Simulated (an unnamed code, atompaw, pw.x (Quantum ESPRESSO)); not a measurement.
# From atom to crystal: PAW (atompaw) potential for silicon

atompaw 4.2.0.5 input, output lines left out:

```
Si 14
GGA-PBESOL scalarrelativistic loggrid 1500 logderivrange -3 5 201
3 3 0 0 0 0
3 1 2
0 0 0
c
c
v
c
v
1
2.05 1.70 1.95 1.75
y
0.05
n
y
0.2
n
custom rrkj gramschmidtortho sinc
2 0 ultrasoft
2.05
2.05
1.70
1.70
```

Crystal test: fcc Si in pw.x 7.5, no spin, 15³ k-points, Fermi–Dirac smearing 0.01 Ry, cutoffs 40/400 Ry. The reference is all-electron LAPW (unnamed code) with the same functional, mesh and smearing; V0 and B0 come from Birch–Murnaghan fits to the pressures at five volumes. Errors are pseudo minus all-electron; Δ is the rms difference of the E(V) curves that follow from these fits, minima aligned, over ±6 % about the mean V0. Mesh and smearing are coarse, so the numbers serve the comparison and aren't converged zero-temperature values; the lattice is a test structure that the element need not adopt.

```tsv
V (Å³/atom)	P all-electron (GPa)	P pseudo (GPa)
13.301	5.73	4.16
13.651	2.91	1.46
14.001	0.43	-0.90
14.351	-1.75	-2.97
14.701	-3.67	-4.80
```

All-electron: a0 = 3.832 Å (V0 = 14.07 Å³/atom), B0 = 91.1 GPa.

Pseudopotential: mean pressure error (GPa): -1.34; a0 (Å): 3.813; a0 error (%): -0.49; B0 error (%): +1.3; Δ (meV/atom): 4.1.

Question: At the middle volume, how do free energy and pressure move when the wave cutoff is lowered (ecutrho held at 400 Ry)?

Answer:

```json
{"cutoff (Ry)": "18", "shift of F (meV/atom)": "+7.0", "shift of P (GPa)": "-0.13"}
{"cutoff (Ry)": "24", "shift of F (meV/atom)": "+2.1", "shift of P (GPa)": "-0.04"}
{"cutoff (Ry)": "32", "shift of F (meV/atom)": "+0.4", "shift of P (GPa)": "-0.03"}
```

Input at the middle volume:

```
&control
  calculation='scf', prefix='x', pseudo_dir='./', outdir='./tmp', tstress=.true., disk_io='low'
/
&system
  ibrav=0, nat=1, ntyp=1, ecutwfc=40, ecutrho=400, nbnd=9,
  occupations='smearing', smearing='fd', degauss=0.01
/
&electrons
  conv_thr=1e-09, mixing_beta=0.4, electron_maxstep=70
/
ATOMIC_SPECIES
Si 1.0 Si.UPF
CELL_PARAMETERS angstrom
  0.00000000 1.91297673 1.91297673
  1.91297673 0.00000000 1.91297673
  1.91297673 1.91297673 0.00000000
ATOMIC_POSITIONS crystal
Si 0.0000 0.0000 0.0000
K_POINTS automatic
15 15 15 0 0 0
```

```bash
pw.x < Si.scf.in > Si.scf.out
```

Lines of the output:

```
Message from routine setup:
     using ibrav=0 with symmetry is DISCOURAGED, use correct ibrav instead
     lattice parameter (alat)  =       5.1124  a.u.
     unit-cell volume          =      94.4834 (a.u.)^3
     number of electrons       =         4.00
     number of Kohn-Sham states=            9
     kinetic-energy cutoff     =      40.0000  Ry
     charge density cutoff     =     400.0000  Ry
     scf convergence threshold =      1.0E-09
     Exchange-correlation= SLA PW PSX PSC
     number of k points=   120  Fermi-Dirac smearing, width (Ry)=  0.0100
     negative rho (up, down):  2.599E-03 0.000E+00
     iteration #  1     ecut=    40.00 Ry     beta= 0.40
     negative rho (up, down):  2.943E-03 0.000E+00
     total energy              =     -45.61290059 Ry
     estimated scf accuracy    <       0.00422111 Ry
     iteration #  2     ecut=    40.00 Ry     beta= 0.40
     negative rho (up, down):  3.432E-03 0.000E+00
     total energy              =     -45.61240173 Ry
     estimated scf accuracy    <       0.00125684 Ry
     iteration #  3     ecut=    40.00 Ry     beta= 0.40
     negative rho (up, down):  3.435E-03 0.000E+00
     total energy              =     -45.61246383 Ry
     estimated scf accuracy    <       0.00000316 Ry
     iteration #  4     ecut=    40.00 Ry     beta= 0.40
     negative rho (up, down):  3.424E-03 0.000E+00
     total energy              =     -45.61246488 Ry
     estimated scf accuracy    <       0.00000002 Ry
     iteration #  5     ecut=    40.00 Ry     beta= 0.40
     negative rho (up, down):  3.385E-03 0.000E+00
     total energy              =     -45.61246491 Ry
     estimated scf accuracy    <       0.00000001 Ry
     iteration #  6     ecut=    40.00 Ry     beta= 0.40
     negative rho (up, down):  3.382E-03 0.000E+00
     the Fermi energy is    11.1383 ev
!    total energy              =     -45.61246493 Ry
     estimated scf accuracy    <          2.3E-10 Ry
     smearing contrib. (-TS)   =      -0.00196677 Ry
     The total energy is F=E-TS. E is the sum of the following terms:
     one-electron contribution =       5.19135105 Ry
     hartree contribution      =       0.02886406 Ry
     xc contribution           =      -2.68855070 Ry
     ewald contribution        =     -10.14630021 Ry
     one-center paw contrib.   =     -37.99586235 Ry
     convergence has been achieved in   6 iterations
     negative rho (up, down):  3.382E-03 0.000E+00
          total   stress  (Ry/bohr**3)                   (kbar)     P=       -9.02
```

The run at the middle volume (120 k-points, 6 iterations) took about 14 s on one core of a shared host (AMD EPYC 7R43 64-Core Processor, 256 threads, 1004 GiB, load 155).
